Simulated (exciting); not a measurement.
Here is an exciting sodium calculation.

input.xml

```xml
<input>
  <title>TiS</title>
  <structure speciespath="./" tshift="false">
    <crystal scale="1">
      <basevect>6.137095972932 0.000000000000 0.000000000000</basevect>
      <basevect>0.000000000000 6.137095972932 0.000000000000</basevect>
      <basevect>0.000000000000 0.000000000000 6.137095972932</basevect>
    </crystal>
    <species speciesfile="Ti.xml" rmt="2">
      <atom coord="0.000000000000 0.000000000000 0.000000000000"/>
    </species>
    <species speciesfile="S.xml" rmt="1.9">
      <atom coord="0.500000000000 0.500000000000 0.500000000000"/>
    </species>
  </structure>
  <groundstate do="fromscratch" ngridk="5 5 5" rgkmax="7.5" gmaxvr="14" lmaxapw="10" lmaxmat="10" lmaxvr="8" xctype="GGA_PBE_SOL" stype="Gaussian" swidth="0.00183747" nempty="14" ValenceRelativity="iora*" epsengy="1e-05" epspot="1e-05" maxscl="60" tforce="true" outputlevel="high"/>
</input>
```

Potentials or basis: all-electron LAPW+lo, shipped species files, valence relativity iora*.

Command:

```console
$ OMP_NUM_THREADS=1 exciting_smp
```

**Question.** What does it give for the band gap on the k mesh?

**Answer.** None (metal or under the smearing width).

Caveat: the k mesh is coarse (spacing up to 0.39 Å⁻¹), so the values aren't converged.

Run time: the PBEsol single point behind this (2 atoms in its input) needed 24 s on one thread of Arm Neoverse V1. The host was shared, so the time is rough.
